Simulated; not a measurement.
The calculation used an electronic-structure code, DFT PBE, scalar-relativistic, plane waves, PAW. All cells share a 420 eV cutoff and Γ-centred k meshes spaced about 0.3 Å⁻¹ or finer (0.25 for metals, 2π included). Collinear spin in cells that started with moments and kept them past the coarse steps, no spin elsewhere.

Temperature and zero-point effects are left out. All come from trial cells, and lower structures may exist.

**Question.** Order these relaxed structures of K₄ScTl₃ by energy, lowest first, with the energy over the lowest of them.
A.

```
CELL_PARAMETERS angstrom
3.98154 2.29874 5.42229
-3.98154 2.29874 5.42229
0.00000 -4.59749 5.42229
ATOMIC_POSITIONS crystal
K 0.50000 0.50000 0.00000
K 0.00000 0.50000 0.50000
K 0.50000 0.00000 0.50000
K 0.50000 0.50000 0.50000
Sc 0.00000 0.00000 0.00000
Tl 0.00000 0.00000 0.50000
Tl 0.50000 0.00000 0.00000
Tl 0.00000 0.50000 0.00000
```

B.

```
CELL_PARAMETERS angstrom
4.67578 0.00000 0.00000
0.00000 4.67578 0.00000
0.00000 0.00000 15.01461
ATOMIC_POSITIONS crystal
K 0.00000 0.00000 0.87362
K 0.00000 0.00000 0.12638
K 0.00000 0.00000 0.36930
K 0.00000 0.00000 0.63070
Sc 0.50000 0.50000 0.00000
Tl 0.50000 0.50000 0.21155
Tl 0.50000 0.50000 0.50000
Tl 0.50000 0.50000 0.78845
```

C.

```
CELL_PARAMETERS angstrom
6.45303 0.00000 0.00000
-3.22652 5.58849 0.00000
0.00000 0.00000 10.85488
ATOMIC_POSITIONS crystal
K 0.33333 0.66667 0.20393
K 0.66667 0.33333 0.20393
K 0.66667 0.33333 0.79607
K 0.33333 0.66667 0.79607
Sc 0.00000 0.00000 0.50000
Tl 0.50000 0.00000 0.50000
Tl 0.00000 0.50000 0.50000
Tl 0.50000 0.50000 0.50000
```

D.

```
CELL_PARAMETERS angstrom
6.83682 0.00000 0.00000
0.00000 6.83682 0.00000
0.00000 0.00000 6.83682
ATOMIC_POSITIONS crystal
K 0.00000 0.50000 0.50000
K 0.50000 0.00000 0.50000
K 0.50000 0.50000 0.00000
K 0.50000 0.50000 0.50000
Sc 0.00000 0.00000 0.00000
Tl 0.50000 0.00000 0.00000
Tl 0.00000 0.50000 0.00000
Tl 0.00000 0.00000 0.50000
```

**Answer.** C (0 meV/atom), A (48 meV/atom), B (72 meV/atom), D (127 meV/atom). Forms: C P6/mmm, no spin; A R-3m, no spin; B P4/mmm, moments up to 0.6 μB; D Pm-3m, moments up to 0.4 μB. Counting all near atoms (those within 1.25 times the shortest distance at each site; a plus sign parts nearer from farther groups; a slash parts the counts of unlike sites): C has K 6+1, Sc 6, Tl 6+4; A has K 6+6, Sc 6+6, Tl 6+6; B has K 10, Sc 2+8, Tl 1+4/8+6; D has K 6, Sc 6, Tl 6. Even the lowest lies +0.13 eV/atom against the elements.

Spin–orbit coupling, which can matter for Tl, is left out. A magnetic state wasn't ruled out in cells without spin, among them P6/mmm. The magnetic state reached may not be the lowest. With atoms moved at random, R-3m (by 149 meV/atom) fell into a lower structure. Without a clear test, and held by symmetry: P6/mmm, P4/mmm and Pm-3m. Some candidate types were left out of the draw beforehand, so a known form may be missing.

Cost: 8 of the runs behind this (PBE cell relaxation; inputs of 8 atoms) took 25 s to 13 min of wall time each (median 2 min), on one thread of Intel Xeon at 2.7 GHz. Launch command: `dft run input.yaml --threads 1 --pin off --max-ram 2560MiB --backend cpu --events-out ev --progress --plain --runs-dir out`. The hosts were shared with other jobs. The program was a development build.
